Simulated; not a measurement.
**Is this LiFeCl4 structure a true minimum?**

The structure comes from a generated guess, relaxed at this level; another structure or a mixture of phases may lie lower.

The calculation used DFT PBE, scalar-relativistic, plane waves, PAW. Plane waves to 420 eV, a k mesh through Γ of 6×6×6 on the computed 6-atom cell and Gaussian smearing (0.02 eV); collinear spin from starting moments 0.0 3.9 0.2 0.2 0.2 0.2 μB.

The cell below (6 atoms, space group R3m (No. 160)) is relaxed within its symmetry.

```
CELL_PARAMETERS angstrom
3.70208 2.13740 3.48564
-3.70208 2.13740 3.48564
0.00000 -4.27479 3.48564
ATOMIC_POSITIONS crystal
Li 0.42363 0.42363 0.42363
Fe 0.09831 0.09831 0.09831
Cl 0.34635 0.86981 0.34635
Cl 0.34635 0.34635 0.86981
Cl 0.86981 0.34635 0.34635
Cl 0.89425 0.89425 0.89425
```

For the test a repeat of it with 12 atoms (edges 5.52, 5.52, 11.03 Å) was strained at random (σ = 1.5 % a component), the atoms were moved at random (σ = 0.05 Å), and all was relaxed again on a coarse 4×4×2 mesh (in the run’s order of axes) with 0.10 eV smearing, with no symmetry imposed.

No dispersion correction is applied, so the spacing and binding between layers, chains or molecules are poorly described. No Hubbard U is applied to the 3d shell of Fe. Another magnetic order may lie lower.

Question: Does it come back?

Answer: It returns, within 1 meV/atom of the unmoved cell on that mesh and with the same symmetry when read at 0.1 Å (P1 at 0.01 Å, so small strains and shifts remain). No instability shows in this cell; modes of other wave vectors, which need another repeat, aren't tested.

Wall times, where recorded: PBE single point (12 atoms), 25 s; PBE cell relaxation (2 runs, 6 to 12 atoms), 70 s to 2.1 min each. They ran on one thread of AMD EPYC 9R45 (Zen 5). Launch command: `dft run input.yaml --threads 1 --pin off --max-ram 2560MiB --backend cpu --events-out ev --progress --plain --runs-dir out`. The times give a sense of scale, and aren't a controlled comparison. The hosts were shared, and the program was a development build.
